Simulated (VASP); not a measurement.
A run of VASP 6.6.1 is set up as follows.

Contents of INCAR:

```
SYSTEM = KH
PREC = Accurate
ENCUT = 520
EDIFF = 1E-7
ISMEAR = 0
SIGMA = 0.01
LREAL = .False.
LASPH = .True.
NELM = 100
ALGO = Fast
ISIF = 2
LWAVE = .False.
LCHARG = .False.
GGA = PE
NBANDS = 18
```

The input KPOINTS:

```
Automatic mesh
0
Gamma
  6 6 4
  0 0 0
```

Contents of POSCAR:

```
KH
1.0
    3.8961129364      0.0000000000      0.0000000000
   -1.9480564682      3.3741327790      0.0000000000
    0.0000000000      0.0000000000      6.8644591040
K H
2 2
Direct
    0.0000000000      0.0000000000      0.0000000000
    0.0000000000      0.0000000000      0.5000000000
    0.3333333333      0.6666666667      0.2500000000
    0.6666666667      0.3333333333      0.7500000000
```

Potentials or basis: VASP PAW PBE potentials, release 64 (K_sv, H).

Command:

```sh
$ cat potpaw_PBE.64/K_sv/POTCAR potpaw_PBE.64/H/POTCAR > POTCAR
$ mpirun -np 1 vasp_std > vasp.out
```

(1) What does it give for the pressure?

(2) Estimate the band gap on the k mesh.

Answers

(1) 0.4 GPa.

(2) 3.43 eV, indirect (least direct gap 3.51 eV).

The PBE single point behind this (4 atoms in its input) needed 53 s of wall time on one MPI rank of Intel Xeon Platinum 8488C (Sapphire Rapids). The host was shared with other jobs, which can slow a run.
